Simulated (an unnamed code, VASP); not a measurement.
# SrTe: VASP beside the unnamed code

Contents of INCAR:

```
PREC     = Accurate       # precision mode
ENCUT    = 520            # plane-wave cutoff, eV
EDIFF    = 1E-6           # SCF threshold, eV
ISMEAR   = -1             # smearing method
SIGMA    = 0.02           # smearing width, eV
LREAL    = False          # projectors in reciprocal space
LASPH    = True           # aspherical terms in the spheres
NELM     = 100            # most SCF steps
ALGO     = Normal         # electronic algorithm
ISIF     = 2              # what is computed and relaxed
LWAVE    = False          # write WAVECAR
LCHARG   = False          # write CHGCAR
GGA      = PE             # functional
NBANDS   = 15             # bands
```

File KPOINTS:

```
regular mesh
0
Gamma
  6 6 6
```

File POSCAR:

```
SrTe
1.0
    0.0000000000      3.5102814899      3.7248318017
    3.5102814899      0.0000000000      3.7248318017
    3.5102814899      3.5102814899      0.0000000000
Sr Te
1 1
Direct
    0.0000000000      0.0000000000      0.0000000000
    0.2500000000      0.2500000000      0.2500000000
```

Input for the unnamed code:

```yaml
crystal:
  lattice:
    - [0.0, 3.5102814899, 3.7248318017]
    - [3.5102814899, 0.0, 3.7248318017]
    - [3.5102814899, 3.5102814899, 0.0]
  atoms:
    - { symbol: Sr, position: [0.0, 0.0, 0.0] }
    - { symbol: Te, position: [0.25, 0.25, 0.25] }
kpoints:
  mp_grid: { grid: [6, 6, 6] }
  band_path:
    path:
      - [0.0, 0.0, 0.0]
      - [-0.5, -0.5, 0.0]
      - [-0.375, -0.375, 0.25]
      - [-0.375, 0.0, 0.375]
      - [0.0, 0.0, 0.5]
      - [-0.5, -0.25, 0.25]
    npoints: 1
hamiltonian:
  xc: pbe
scf:
  occupations: { method: fermi_dirac, width: 0.02 }
  n_extra_bands: 4
output:
  forces: true
  stress: true
  eigenvalues: true
```

Change from the starting cell: biaxial_xy strain -5.8%.

Alike in both runs: task single point; functional PBE; k mesh 6 × 6 × 6; occupations fermi-dirac, width 0.02 eV; no spin polarisation.

|  | VASP | unnamed code |
| --- | --- | --- |
| version | VASP 6.6.1 | unnamed code |
| potentials or method | VASP PAW PBE potentials, release 64 (Sr_sv, Te) | plane waves, PAW |
| plane-wave cutoff (eV) | 520 | 420 |
| valence electrons in the cell | 16 | 26 |

The unnamed code gave:

```
gap on the k mesh at the Fermi level (eV)       : 2.91
pressure (GPa)                                  : 3.4
largest component of the traceless stress (GPa) : 0.09
```

**Question.** What did VASP give for the same quantities?

**Answer.** gap on the k mesh at the Fermi level (eV): 2.92; pressure (GPa): 3.5; largest component of the traceless stress (GPa): 0.10.

The two sets of potentials don't hold the same shells in valence.

Caveats: spin-orbit coupling is left out, which moves the levels of the heavy elements. A k mesh can miss the band edges.
